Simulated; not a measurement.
# BiIr (rocksalt structure)

Method: PBE, scalar-relativistic; no spin polarisation; PAW, 420 eV, 10×10×10 k-mesh, Gaussian smearing of 0.05 eV; PAW files: the program's generated set soft_2.

```
Ir Bi
1.0
     0.00000    2.81287    2.81287
     2.81287    0.00000    2.81287
     2.81287    2.81287    0.00000
Ir Bi
1 1
Direct
  0.50000 0.50000 0.50000
  0.00000 0.00000 0.00000
```

This is a trial structure made by placing the elements on a prototype's sites, so it needn't be the stable form.

The geometry was relaxed with PBE and stays fixed; the gap of the first row includes a band path, the others are on their meshes. A negative pressure means that the level wants a smaller cell.

| level | k-mesh | gap (eV) | P (GPa) | rough cost (core-min) |
| --- | --- | --- | --- | --- |
| PBE | 10×10×10 | metal | 0.0 | – |
| LDA | 10×10×10 | metal | -8.0 | 0.04 |
| r²SCAN | 10×10×10, 500 eV | metal | -3.6 | 0.12 |

**Question.** And under PBE with spin–orbit coupling (10×10×10): gap, pressure?

**Answer.** Gap zero (metallic), pressure 1.2 GPa; cost about 22 core-seconds.

**Question.** And under PBEsol (10×10×10): gap, pressure?

**Answer.** Gap zero (metallic), pressure -5.4 GPa; cost about 2.7 core-seconds.

**Why the levels differ.**

To first order a pressure P at this geometry moves the equilibrium volume by ΔV/V ≈ P/B0, with B0 = 112 GPa from PBE's equation of state: PBE with spin–orbit coupling 1.19/112.5 = +1.1 %, about 22.5 Å³/atom; r²SCAN −3.61/112.5 = −3.2 %, about 21.5 Å³/atom; PBEsol −5.39/112.5 = −4.8 %, about 21.2 Å³/atom; LDA −7.98/112.5 = −7.1 %, about 20.7 Å³/atom (from 22.26). These are estimates, not relaxations, and those over 6 % overshoot where the cell shrinks, since it stiffens.

The pressures rise from LDA over PBEsol to PBE. The gradient terms favour an uneven density and so weaken the binding; PBEsol's are smaller than PBE's, and LDA has none.

Pressures are a third of the stress tensor's trace; costs are rough, on shared cores (Arm Neoverse V2).
